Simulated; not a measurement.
**LaN: elastic constants from stress and strain**

```xyz
2
Lattice="0.0000 2.8064 2.8064 2.8064 0.0000 2.8064 2.8064 2.8064 0.0000" Properties=species:S:1:pos:R:3 pbc="T T T"
La    0.0000    0.0000    0.0000
N     1.4032    1.4032    1.4032
```

Atom numbers follow the list: La1, N2.

The structure comes from a relaxation in the same program, started in the zincblende type, and has space group F-43m. Whether it is a known phase or the ground state wasn't checked.

No spin–orbit coupling, which matters for the heavy atoms here.

Computed with an electronic-structure code, DFT, PBE, all-electron LAPW, scalar-relativistic.

Sampling and basis: a Γ-centred 11×11×11 k mesh, Fermi–Dirac smearing of 0.05 eV, basis error target 1 meV/atom, no spin polarisation.

The unstrained cell is at 0.03 GPa. Large strains and very small stresses are left out. Each strain is applied once, with fractional coordinates held (clamped ions), and σ below is the change of stress, positive in tension. One finite strain gives stress–strain coefficients at this pressure with an error of the order of the strain times third-order constants, a few per cent for each per cent of strain.

Q: With z strained by +1 % at fixed volume, the run gives σzz − σxx = 0.32 GPa and εzz − εxx = 0.0150. Which stiffness follows?

A: C11 − C12 = (σzz − σxx)/(εzz − εxx) = 21 GPa.

Q: Estimate the stiffness probed by this change, and the stress that it gives: xy engineering shear strain of +3 %.

A: σxy = 1.16 GPa and γxy = 2εxy = 0.0300, so C44 (clamped ions) = σxy/γxy = 39 GPa.

Q: Scaling the volume by 0.9750 and 1.0250 gives 2.31 GPa and -2.01 GPa. Combine this with the best C11 − C12 to estimate C11 and C12.

A: B = −ΔP/Δln V = 86.3 GPa = (C11 + 2 C12)/3; with C11 − C12 = 21.4 GPa, C11 = B + (2/3)(C11 − C12) = 101 GPa and C12 = B − (C11 − C12)/3 = 79 GPa.

Time and hardware: 5 timed runs behind this (inputs of 2 atoms) needed 22 to 85 s of wall time each (median 28 s), on one thread (processor not recorded). The program was a development build.
